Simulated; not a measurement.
Ordered cells of (Na,K)Cl on the rocksalt lattice and the end members NaCl and KCl in the same lattice type (22.02 and 31.10 Å³ an atom), all relaxed with r2SCAN in a plane-wave code; x is the share of K. Computed values alone, no measurements; non-magnetic cells, some hypothetical.

KNaCl2 (R-3m, 4 atoms):
```
CELL_PARAMETERS angstrom
2.09324 1.20853 6.94452
-2.09324 1.20853 6.94452
0.00000 -2.41707 6.94452
ATOMIC_POSITIONS crystal
Na 0.00000 0.00000 0.00000
K 0.50000 0.50000 0.50000
Cl 0.25928 0.25928 0.25928
Cl 0.74072 0.74072 0.74072
```

KNaCl2 (P4/mmm, 4 atoms):
```
CELL_PARAMETERS angstrom
4.25429 0.00000 0.00000
0.00000 4.25429 0.00000
0.00000 0.00000 6.01241
ATOMIC_POSITIONS crystal
Na 0.00000 0.00000 0.00000
Cl 0.00000 0.00000 0.50000
K 0.50000 0.50000 0.50000
Cl 0.50000 0.50000 0.00000
```

| cell | x | energy above the end members (meV/atom) | volume against the straight line (%) |
| --- | --- | --- | --- |
| KNaCl2 (R-3m, 4 atoms) | 0.500 | +19 | -0.8 |
| KNaCl2 (P4/mmm, 4 atoms) | 0.500 | +53 | +2.4 |

The energies are static r2SCAN values for these orderings, counted from the weighted end members.

Run times: 17 timed runs behind this (inputs of 2 to 4 atoms) needed 0.66 s to 1.9 min of wall time each (median 5.1 s), on 2 to 4 threads of various Arm Neoverse and Intel Xeon processors (where recorded). Some hosts were shared, so the times are rough. The program was a development build.
